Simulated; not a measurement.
Theory: DFT PBE, scalar-relativistic, plane waves, PAW. Settings: cutoff 420 eV, Γ-centred meshes spaced at most about 0.3 Å⁻¹, and about 0.25 Å⁻¹ or finer for metals (2π included), Gaussian smearing. No spin polarisation.

Each guess is relaxed in cell and atoms at zero pressure, on a coarse mesh first where it starts far from rest and then on a converged one. The steps can't lower the symmetry of the start, but it can rise. Energies are static (0 K, no zero-point motion).

Two unrelaxed guesses for Zn3GeO:

A.

```cif
data_structure
_symmetry_space_group_name_H-M 'P-62m'
_symmetry_Int_Tables_number 189
_cell_length_a 4.4429
_cell_length_b 4.4429
_cell_length_c 4.6801
_cell_angle_alpha 90.000
_cell_angle_beta 90.000
_cell_angle_gamma 120.000
_cell_volume 80.00
loop_
_atom_site_label
_atom_site_type_symbol
_atom_site_symmetry_multiplicity
_atom_site_Wyckoff_symbol
_atom_site_fract_x
_atom_site_fract_y
_atom_site_fract_z
_atom_site_occupancy
Zn1 Zn 3 g 0.42364 0.00000 0.50000 1
Ge1 Ge 1 b 0.00000 0.00000 0.50000 1
O1 O 1 a 0.00000 0.00000 0.00000 1
```

B.

```cif
data_structure
_symmetry_space_group_name_H-M 'Pm-3m'
_symmetry_Int_Tables_number 221
_cell_length_a 4.0322
_cell_length_b 4.0322
_cell_length_c 4.0322
_cell_angle_alpha 90.000
_cell_angle_beta 90.000
_cell_angle_gamma 90.000
_cell_volume 65.56
loop_
_atom_site_label
_atom_site_type_symbol
_atom_site_symmetry_multiplicity
_atom_site_Wyckoff_symbol
_atom_site_fract_x
_atom_site_fract_y
_atom_site_fract_z
_atom_site_occupancy
Zn1 Zn 3 d 0.00000 0.50000 0.00000 1
Ge1 Ge 1 a 0.00000 0.00000 0.00000 1
O1 O 1 b 0.50000 0.50000 0.50000 1
```

Question: Where do they end, and which end is lower?

Answer: A ends lower, by 0.58 eV/atom. A: P-62m at 16.0 Å³/atom → P6/mmm at 18.4 Å³/atom; B: Pm-3m at 13.1 Å³/atom → Pm-3m (antiperovskite type) at 20.2 Å³/atom. Counting Ge or Zn atoms around O (for each partner element, those within 1.25 times its shortest distance or 1.15 times the sum of covalent radii, where it is the nearest in units of that sum or under 1.3; the shortest distance is added where it is long for a bond), the end of A has O 2 and the end of B has O 12 from 3.3 Å. End of A. Conventional cell: a = 5.242 Å, c = 3.870 Å. Zn has 4 Zn at 2.62 Å and 2 Ge at 2.62 Å; Ge is surrounded by 2 O at 1.93 Å and 6 Zn at 2.62 Å; around O lie 2 Ge at 1.93 Å. End of B. Conventional cell: a = 4.658 Å. Zn is surrounded by 2 Ge at 2.33 Å, 4 O at 3.29 Å and 8 Zn at 3.29 Å; around Ge lie 6 Zn at 2.33 Å; O is surrounded by 12 Zn at 3.29 Å (long contacts).

Ends held by symmetry can be saddle points. Neither end is the lowest form computed: that has space group P4/mmm (No. 123) and lies 133 meV/atom below the better end. Some types were kept out of the candidates beforehand, so the set may lack a known form.
